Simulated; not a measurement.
Computed with DFT PBE, scalar-relativistic, plane waves, PAW. All cells share a 420 eV cutoff and Γ-centred k meshes spaced about 0.3 Å⁻¹ or finer (0.25 for metals, 2π included). No spin polarisation.

Temperature and zero-point effects are left out.

Two forms of Sn4Ge3Te were relaxed alike.

A.

```
CELL_PARAMETERS angstrom
5.96312 0.00000 0.00000
0.00000 5.96312 0.00000
0.00000 0.00000 5.96312
ATOMIC_POSITIONS crystal
Sn 0.00000 0.50000 0.50000
Sn 0.50000 0.00000 0.50000
Sn 0.50000 0.50000 0.00000
Sn 0.00000 0.00000 0.00000
Ge 0.50000 0.00000 0.00000
Ge 0.00000 0.50000 0.00000
Ge 0.00000 0.00000 0.50000
Te 0.50000 0.50000 0.50000
```

B.

```
CELL_PARAMETERS angstrom
6.46298 0.00000 0.00000
0.00000 6.46298 0.00000
0.00000 0.00000 6.46298
ATOMIC_POSITIONS crystal
Sn 0.26958 0.26958 0.26958
Sn 0.73042 0.73042 0.26958
Sn 0.26958 0.73042 0.73042
Sn 0.73042 0.26958 0.73042
Ge 0.00000 0.50000 0.50000
Ge 0.50000 0.00000 0.50000
Ge 0.50000 0.50000 0.00000
Te 0.00000 0.00000 0.00000
```

Question: Which form is favoured at zero pressure, and by what margin per atom?

Answer: B is lower, by 28 meV/atom. A has space group Pm-3m (No. 221), 26.5 Å³/atom and no gap on its mesh; B has space group P-43m (No. 215), 33.7 Å³/atom and no gap. Counting Ge or Te atoms around Sn (for each partner element, those within 1.25 times its shortest distance or 1.15 times the sum of covalent radii, where it is the nearest in units of that sum or under 1.3), A has Sn 6 and B has Sn 4. The lower one is the more open, so pressure narrows the difference. Even the lower one lies +0.10 eV/atom against the reference forms of the elements (uncorrected), so neither is stable at this level. In A, Sn on a site of symmetry 4/mmm is surrounded by 2 Te at 2.98 Å and 4 Ge at 2.98 Å; Ge has 6 Sn at 2.98 Å; Te has 6 Sn at 2.98 Å; 1 more site not described. In B, Sn has 3 Ge at 2.73 Å and 1 Te at 3.02 Å; Ge is surrounded by 4 Sn at 2.73 Å; Te is surrounded by 4 Sn at 3.02 Å. Both come from trial cells of a structure search.

The k mesh leaves some 4 meV/atom of noise in the energy of each metallic cell. These runs have no spin–orbit coupling, which can matter for Te. With atoms moved at random, B came back. A had no clear such test and can be a saddle point.

Of two of the runs behind this (PBE cell relaxation; inputs of 8 atoms), the shorter took 64 s of wall time and the longer 1.9 min, on one thread of Intel Xeon 6975P-C (Granite Rapids). Launch command: `dft run input.yaml --threads 1 --pin off --max-ram 2560MiB --backend cpu --events-out ev --progress --plain --runs-dir out`. The hosts were shared with other jobs. The program was a development build.
